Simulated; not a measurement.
Method: DFT PBE, scalar-relativistic, plane waves, PAW. Settings: cutoff 420 eV, Γ-centred meshes spaced at most about 0.3 Å⁻¹, and about 0.25 Å⁻¹ or finer for metals (2π included), Gaussian smearing. No spin polarisation.

Each guess is relaxed in cell and atoms at zero pressure, on a coarse mesh first where it starts far from rest and then on a converged one. The steps can't lower the symmetry of the start, but it can rise. Energies are static (0 K, no zero-point motion).

Two unrelaxed guesses for Si2As:

A.

```cif
data_structure
_symmetry_space_group_name_H-M 'P4/nmm:1'
_symmetry_Int_Tables_number 129
_cell_length_a 3.7629
_cell_length_b 3.7629
_cell_length_c 6.6449
_cell_angle_alpha 90.000
_cell_angle_beta 90.000
_cell_angle_gamma 90.000
_cell_volume 94.09
loop_
_atom_site_label
_atom_site_type_symbol
_atom_site_symmetry_multiplicity
_atom_site_Wyckoff_symbol
_atom_site_fract_x
_atom_site_fract_y
_atom_site_fract_z
_atom_site_occupancy
Si1 Si 2 a 0.00000 0.00000 0.00000 1
Si2 Si 2 c 0.50000 0.00000 0.67500 1
As1 As 2 c 0.50000 0.00000 0.27500 1
```

B.

```cif
data_structure
_symmetry_space_group_name_H-M 'Fm-3m'
_symmetry_Int_Tables_number 225
_cell_length_a 6.4371
_cell_length_b 6.4371
_cell_length_c 6.4371
_cell_angle_alpha 90.000
_cell_angle_beta 90.000
_cell_angle_gamma 90.000
_cell_volume 266.73
loop_
_atom_site_label
_atom_site_type_symbol
_atom_site_symmetry_multiplicity
_atom_site_Wyckoff_symbol
_atom_site_fract_x
_atom_site_fract_y
_atom_site_fract_z
_atom_site_occupancy
Si1 Si 8 c 0.25000 0.75000 0.75000 1
As1 As 4 a 0.00000 0.00000 0.00000 1
```

Question: Do they relax into the same structure? If not, which is lower?

Answer: No. A ends lower, by 279 meV/atom. A: P4/nmm at 15.7 Å³/atom → P4/nmm at 17.0 Å³/atom; B: Fm-3m at 22.2 Å³/atom → Fm-3m (anti-fluorite type) at 19.7 Å³/atom. Counting As atoms around Si (those within 1.25 times the shortest such distance or 1.15 times the sum of covalent radii, 1.27 where that leaves under three; the shortest distance is added where it exceeds 1.18 times the sum of covalent radii; a slash parts the counts of unlike sites), the end of A has Si 4 from 3.4 Å/5 and the end of B has Si 4. The end of A holds Si–Si nets (shortest 2.54 Å); in the end of B the shortest Si–Si distance is 3.09 Å. End of A. Conventional cell: a = 3.593 Å, c = 7.919 Å. Si on a site of symmetry -4m2 is surrounded by 4 Si at 2.54 Å and 4 Si at 3.00 Å; Si on a site of symmetry 4mm has 5 As at 2.58–2.65 Å and 4 Si at 3.00 Å; As is surrounded by 5 Si at 2.58–2.65 Å. End of B. Conventional cell: a = 6.184 Å. Si has 4 As at 2.68 Å and 6 Si at 3.09 Å; As has 8 Si at 2.68 Å.

Ends held by symmetry can be saddle points. Neither end is the lowest form computed: that has space group I4_1/amd (No. 141) and lies 176 meV/atom below the better end. Even the lowest of the cells shown lies +0.43 eV/atom against the elements. In Fm-3m an odd number of electrons in the primitive cell allows no gap without spin; a larger cell or a magnetic state could open one. Some structure types and database cells were kept out of the candidates from the start, so a known form may be missing.
